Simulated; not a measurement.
**PtSb (rocksalt): other levels of theory at one geometry**

An exercise on one series of results from a longer session: the logs are not shown, and one member is left open.

Method: DFT at several levels, plane waves, PAW.

1 further run of the same task is left out (it didn't finish). Runs told in other sessions of the task aren't counted.

**The starting structure**

It takes space group Fm-3m (No. 225, cubic). The conventional cell has a = 5.549 Å, b = 5.549 Å, c = 5.549 Å, α = 90.00°, β = 90.00°, γ = 90.00°. Around Pt (site symmetry m-3m) lie 6 Sb at 2.77 Å. Sb (site symmetry m-3m) is surrounded by 6 Pt at 2.77 Å.

Coordinates:

```cif
data_structure
_symmetry_space_group_name_H-M 'Fm-3m'
_symmetry_Int_Tables_number 225
_cell_length_a 5.5493
_cell_length_b 5.5493
_cell_length_c 5.5493
_cell_angle_alpha 90.000
_cell_angle_beta 90.000
_cell_angle_gamma 90.000
_cell_volume 170.89
loop_
_atom_site_label
_atom_site_type_symbol
_atom_site_symmetry_multiplicity
_atom_site_Wyckoff_symbol
_atom_site_fract_x
_atom_site_fract_y
_atom_site_fract_z
_atom_site_occupancy
Pt1 Pt 4 b 0.50000 0.00000 0.00000 1
Sb1 Sb 4 a 0.00000 0.00000 0.00000 1
```

This cell comes from an earlier session at PBE: 21.361 Å³/atom at 0.01 GPa, on a 12×12×12 mesh, a metal on this mesh.

Levels to run: PBE+SOC; r²SCAN; PBEsol; LDA. Hardware: 2 threads of Arm Neoverse V2, shared host.

Set-up of the first run:

Input file input.yaml:

```yaml
crystal:
  lattice:
    - [0.0, 2.7746615681, 2.7746615681]
    - [2.7746615681, 0.0, 2.7746615681]
    - [2.7746615681, 2.7746615681, 0.0]
  atoms:
    - { symbol: Pt, position: [0.5, 0.5, 0.5] }
    - { symbol: Sb, position: [0.0, 0.0, 0.0] }
basis:
  ecutwfc: 420
  ecutrho_ratio: 4
kpoints:
  mp_grid: { grid: [12, 12, 12] }
hamiltonian:
  xc: pbe
scf:
  occupations: { method: gaussian, width: 0.05 }
output:
  forces: true
  stress: true
  eigenvalues: true
  populations: true
  dos: { projected: true, de: 0.02 }
  write_density: true
  write_potential: true
  elf: true
  volumetric_format: npy
magnetization:
  noncollinear: true
  spin_orbit: true
```

Started as:

```console
> dft run input.yaml --threads 2 --pin off --max-ram 2662MiB --backend cpu --events-out ev --progress --plain --runs-dir out
```

Among the steps run: PBE+SOC; r²SCAN; PBEsol; LDA.

One table of the session follows, with a row left open; its other results are not shown here.

| level | pressure (GPa) |
| --- | --- |
| PBE | 0.0 |
| LDA | -7.9 |
| PBEsol | -5.3 |
| PBE+SOC | -0.1 |
| r²SCAN | ? |

Estimate the missing values for r²SCAN.

The run gave: pressure (GPa): -3.1. In the column «pressure (GPa)» it lies between PBEsol (-5.3) and PBE+SOC (-0.1).

The pressure runs from -7.9 GPa (LDA) to 0.0 GPa (PBE); a negative pressure means that level wants a smaller cell, a positive one a larger cell. Total energies of different levels have different zeros and can't be compared.

Wall-clock times with 2 atoms in the input: LDA single point, 1.9 s; PBEsol single point, 1.9 s; r2SCAN single point, 4.6 s; PBE single point, 11 s; PBE single point with spin-orbit coupling, 15 s. They ran on 2 threads of Arm Neoverse V2. This isn't a like-for-like benchmark. The machines were shared, and the program was a development build.
